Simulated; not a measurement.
# Relaxing terbium (bcc)

Level of theory: DFT, PBEsol, plane waves (420 eV) with PAW, scalar-relativistic. The PAW files were generated under PBE, with cores re-solved for the functional.

k-point mesh 11×11×11, Fermi-Dirac smearing 0.05 eV, starting moments 6.00 μB. Cell and atoms relax.

Starting structure:

```cif
data_structure
_symmetry_space_group_name_H-M 'P 1'
_symmetry_Int_Tables_number 1
_cell_length_a 3.4630
_cell_length_b 3.4630
_cell_length_c 3.4630
_cell_angle_alpha 109.471
_cell_angle_beta 109.471
_cell_angle_gamma 109.471
_cell_volume 31.97
loop_
_atom_site_label
_atom_site_type_symbol
_atom_site_fract_x
_atom_site_fract_y
_atom_site_fract_z
_atom_site_occupancy
Tb1 Tb 0.00000 0.00000 0.00000 1
```

Task: What cell does the relaxation end in?

Result: Im-3m (spin ignored) with a = 3.881 Å; 29.23 Å³ per atom against 31.97 at the start (-8.6 %).

Task: How much energy does the relaxation gain?

Result: 21.1 meV per atom.

Task: Which magnetic state does it end in?

Result: ferromagnetic, net 6.00 μB per atom; moments 5.93 μB.

With an open f shell the SCF can settle in more than one state.

Cost: the PBEsol relaxation behind this needed 86 s of wall time on 4 threads of Intel Xeon at 2.5 GHz (Skylake/Cascade Lake), with a peak memory of 0.37 GiB. The host was shared, so the time is rough. The program was a development build.
